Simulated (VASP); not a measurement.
# WS2 in VASP: further runs, part 2 of 2

VASP 6.6.1. The steps go on from the part before.

## 3. Single point, PBE+D3(BJ) (upper layer slid by (1/6, 2/6) of the cell)

File INCAR:

```
SYSTEM = WS2
  PREC = Accurate
  ENCUT = 520
  EDIFF = 1E-7
  ISMEAR = 0
  SIGMA = 0.1
  LREAL = .FALSE.
  LASPH = .TRUE.
  NELM = 100
  ALGO = Fast
  ISIF = 2
  LWAVE = .FALSE.
  LCHARG = .TRUE.
  LDIPOL = .TRUE.
  IDIPOL = 3
  DIPOL = 0.5 0.5 0.396
  GGA = PE
  IVDW = 12
  LELF = .TRUE.
  LVHAR = .TRUE.
  LVACPOTAV = .TRUE.
  NBANDS = 35
```

File KPOINTS:

```
regular mesh
0
G
  12 12 1
  0 0 0
```

File POSCAR:

```
WS2
1.0
    3.1682885381      0.0000000000      0.0000000000
   -1.5841442690      2.7438183605      0.0000000000
    0.0000000000      0.0000000000     23.8721544203
W S
2 4
Direct
    0.0000000000      0.0000000000      0.2552362262
   -0.1666666667      0.6666666667      0.5369903189
    0.3333333333      0.6666666667      0.3219683098
    0.6666666667      0.3333333333      0.1885041426
    0.1666666667      1.3333333333      0.6037224025
    0.5000000000      1.0000000000      0.4702582353
```

Potentials or basis: VASP PAW PBE potentials, release 64 (W_sv, S).

Launch:

```console
$ cat potpaw_PBE.64/W_sv/POTCAR potpaw_PBE.64/S/POTCAR > POTCAR
$ mpirun -np 1 vasp_std > vasp.out
```

OUTCAR:

```text
SYSTEM = WS2
   PREC = Accurate
   ENCUT = 520
   EDIFF = 1E-7
   ISMEAR = 0
   LREAL = .FALSE.
   LASPH = .TRUE.
   NELM = 100
   ISIF = 2
   GGA = PE
   IVDW = 12
 IVDW          = 12

 ion  position               nearest neighbor table
   1  0.000  0.000  0.255-   4 2.43   3 2.43   4 2.43   3 2.43   4 2.43   3 2.43
   2  0.833  0.667  0.537-   6 2.43   5 2.43   5 2.43   6 2.43   6 2.43   5 2.43
   3  0.333  0.667  0.322-   1 2.43   1 2.43   1 2.43
   4  0.667  0.333  0.189-   1 2.43   1 2.43   1 2.43
   5  0.167  0.333  0.604-   2 2.43   2 2.43   2 2.43
   6  0.500  0.000  0.470-   2 2.43   2 2.43   2 2.43

  LATTYP: Found a hexagonal cell.
 ALAT       =     3.1682885381
 C/A-ratio  =     7.5347160251

  Lattice vectors:

 A1 = (   3.1682885381,   0.0000000000,   0.0000000000)
 A2 = (  -1.5841442690,   2.7438183605,   0.0000000000)
 A3 = (   0.0000000000,   0.0000000000,  23.8721544203)

Analysis of symmetry for initial positions (statically):
=====================================================================
 Subroutine PRICEL returns:
[... 191 lines left out ...]
 fundamental gap:      0.0410264800
 Fermi energy:         1.6051786251

 k-point     1 :       0.0000    0.0000    0.0000
  band No.  band energies     occupation
      1     -73.3562      2.00000
      2     -73.3562      2.00000
      3     -37.5026      2.00000
      4     -37.5026      2.00000
      5     -37.4814      2.00000
      6     -37.4814      2.00000
[... 901 lines left out ...]
     34       6.0298      0.00000
     35       7.1172      0.00000

 [... further k-points ...]

------------------------ aborting loop because EDIFF is reached ----------------------------------------

 Edisp (eV)   -2.08119

 E8    (eV) :    -0.9050

  FORCE on cell =-STRESS in cart. coord.  units (eV):
  Direction    XX          YY          ZZ          XY          YZ          ZX
  --------------------------------------------------------------------------------------
  -------------------------------------------------------------------------------------
  Total      -0.40452    -0.36730    -0.50478    -0.00000     0.09088     0.00000
  in kB      -3.12302    -2.83567    -3.89713    -0.00000     0.70166     0.00000
  external pressure =       -3.29 kB  Pullay stress =        0.00 kB

 VOLUME and BASIS-vectors are now :
 -----------------------------------------------------------------------------
  energy-cutoff  :      520.00
  volume of cell :      207.53
      direct lattice vectors                 reciprocal lattice vectors
     3.168288538  0.000000000  0.000000000     0.315627819  0.182227806  0.000000000
    -1.584144269  2.743818361  0.000000000     0.000000000  0.364455612  0.000000000
     0.000000000  0.000000000 23.872154420     0.000000000  0.000000000  0.041889809

 POSITION                                       TOTAL-FORCE (eV/Angst)
 -----------------------------------------------------------------------------------
      0.00000      0.00000      6.09304        -0.000000     -0.012766      0.042348
      1.58414      1.82921     12.81912         0.000000      0.012766     -0.042348
     -0.00000      1.82921      7.68608        -0.000000     -0.007776      0.093483
      1.58414      0.91461      4.50000         0.000000      0.002237     -0.019048
      0.00000      0.91461     14.41215        -0.000000     -0.002237      0.019048
      1.58414      0.00000     11.22608         0.000000      0.007776     -0.093483
 -----------------------------------------------------------------------------------
    total drift:                                0.000000     -0.000000     -0.000043

  FREE ENERGIE OF THE ION-ELECTRON SYSTEM (eV)
  ---------------------------------------------------
  free  energy   TOTEN  =       -47.6231834221 eV

  energy  without entropy=      -47.6060313511  energy(sigma->0) =      -47.61460739

 vacuum level on the upper side and lower side of the slab         6.454         6.454
```

OSZICAR:

```text
N       E                     dE             d eps       ncg     rms          rms(c)
DAV:   1     0.478185778235E+03    0.47819E+03   -0.27650E+04  3506   0.132E+03
DAV:   2    -0.144777495400E+02   -0.49266E+03   -0.47810E+03  3744   0.343E+02
DAV:   3    -0.474796119807E+02   -0.33002E+02   -0.32495E+02  3777   0.854E+01
[... 16 lines left out ...]
RMM:  20    -0.455419822709E+02   -0.49262E-05   -0.47143E-07  3054   0.241E-03    0.317E-03
RMM:  21    -0.455419894044E+02   -0.71336E-05   -0.42099E-07  2855   0.172E-03    0.984E-04
RMM:  22    -0.455419895861E+02   -0.18169E-06   -0.40268E-08  2381   0.787E-04    0.706E-04
RMM:  23    -0.455419901615E+02   -0.57538E-06   -0.47430E-08  2280   0.704E-04    0.338E-04
RMM:  24    -0.455419901983E+02   -0.36860E-07   -0.92824E-09  1516   0.425E-04
   1 F= -.47623183E+02 E0= -.47614607E+02  d E =-.171521E-01
```

Run time: 5.6 min. Hardware: 1 thread of Intel Xeon Platinum 8559C (Emerald Rapids), shared host; peak memory 0.46 GiB.

What came out:

- Free energy: -47.6232 eV
- Largest force: 0.094 eV/Å
- Band gap on the k mesh: none (metal or under the smearing width)
- Dispersion energy per atom: -0.347 eV
- Work function of the upper face: 4.85 eV
- Work function of the lower face: 4.85 eV

Forces on the atoms (eV/Å):
```
W    0.000 -0.013  0.042
W    0.000  0.013 -0.042
S    0.000 -0.008  0.093
S    0.000  0.002 -0.019
S    0.000 -0.002  0.019
S    0.000  0.008 -0.093
```

Levels at points of the mesh, in eV from the Fermi level:
```
           k point  band 22  band 23  band 24  band 25  band 26  band 27  band 28  band 29  band 30  band 31
(0.00, 0.00, 0.00)    -0.76    -0.76    -0.76    -0.75    -0.75    -0.45    -0.44    -0.44    -0.43     3.42
(0.50, 0.00, 0.00)    -3.09    -2.38    -2.21    -1.88    -1.88     1.79     1.79     2.34     2.44     3.80
(0.00, 0.50, 0.00)    -3.21    -2.32    -2.31    -1.90    -1.87     1.79     1.79     2.36     2.44     3.77
```
